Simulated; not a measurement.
InP (wurtzite), relaxed with r2SCAN: 6 runs, each a construction of maximally localised Wannier functions. It is hexagonal, P6_3mc (No. 186); a = 4.170 Å, c = 6.845 Å in the conventional setting, 25.77 Å³ an atom. In has 4 P at 2.56 Å; P has 4 In at 2.56 Å. No spin polarisation. The prototype was imposed, so other structures may be more stable.

```
In P
1.0
     4.17026    0.00000    0.00000
    -2.08513    3.61155    0.00000
     0.00000    0.00000    6.84488
In P
2 2
Cartesian
  0.0000 2.4077 0.0017
  2.0851 1.2038 3.4241
  0.0000 2.4077 2.5651
  2.0851 1.2038 5.9876
```

Windows count from the top of the filled bands; a dash means that no such window was set (without an outer window there is no disentanglement). Rows marked drawn have settings drawn at random (some not listed).

```tsv
functional	SCF mesh	trial orbitals	functions	mesh	window (eV)	frozen (eV)	settings	Ω total (Å²)	Ω invariant (Å²)	largest spread (Å²)	least projectability	interpolation miss of the model's filled bands (eV, to the nearest computed level)
PBE	6×6×4	P s, P p	8	6×6×4	–	–	drawn	17.85	16.51	2.31	0.75	0.169
PBE	6×6×4	P s, P p	8	6×6×2	–	–	chosen	17.03	15.51	2.13	0.75	0.376
PBE	6×6×4	P p	6	6×6×4	–	–	chosen	20.49	19.51	3.52	0.63	0.168
r2SCAN	6×6×4	P s, P p	8	6×6×4	–	–	chosen	17.39	16.05	2.24	0.77	0.127
r2SCAN	6×6×4	P p	6	6×6×4	–	–	chosen	19.89	19.00	3.41	0.65	0.127
HSE06	6×6×4	P s, P p	8	6×6×4	–	–	chosen	16.84	15.56	2.17	0.78	–
```

A dash in the last column means that the miss wasn't evaluated.

The runs are scalar-relativistic, without spin-orbit coupling.

Timing: 6 timed runs behind this (inputs of 4 atoms) took 4.3 s to 4 min of wall time each (median 7 s), on 4 threads of Arm Neoverse V2. Launch command: `dft run input.yaml --threads 4 --pin off --max-ram 3686MiB --backend cpu --events-out ev --progress --plain --runs-dir out`. The hosts were shared with other jobs. The program was a development build.
